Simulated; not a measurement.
# RuW3: zone-centre modes

Theory: DFT PBE, scalar-relativistic, plane waves, PAW. Plane waves to 420 eV; Γ-centred k mesh 8×8×8; Fermi-Dirac smearing of 0.15 eV. No spin polarisation. Phonons by linear response, acoustic sum rule imposed.

Equilibrium structure at this level:
```
CELL_PARAMETERS angstrom
5.01030 0.00000 0.00000
0.00000 5.01030 0.00000
0.00000 0.00000 5.01030
ATOMIC_POSITIONS crystal
Ru 0.50000 0.50000 0.50000
Ru 0.00000 0.00000 0.00000
W 0.75000 0.00000 0.50000
W 0.25000 0.00000 0.50000
W 0.00000 0.50000 0.25000
W 0.00000 0.50000 0.75000
W 0.50000 0.75000 0.00000
W 0.50000 0.25000 0.00000
```

The cell was found from a structure generator's guess, not taken from experiment. In a metal, frequencies depend on the k mesh and the smearing, soft modes most. Spin–orbit coupling is left out, which matters for heavy elements.

Question: Is this structure stable against zone-centre distortions?

Answer: Yes, at Γ: no optical mode is imaginary. Strains and other wave vectors aren't tested by this run.

Question: List the optical modes at Γ (i marks imaginary ones).

Answer:
```csv
frequency (meV),degeneracy
9.1,3
11.4,3
12.8,3
15.1,3
22.3,3
23.3,3
29.7,1
30.8,2
```

The PBE phonon run behind this took 22 min of wall time on one thread of AMD EPYC 7R43 (Zen 3), with a peak memory of 1.5 GiB. Command: `dft run input.yaml --threads 1 --pin off --max-ram 2560MiB --backend cpu --events-out ev --progress --plain --runs-dir out`. The host was shared with other jobs. The program was a development build.
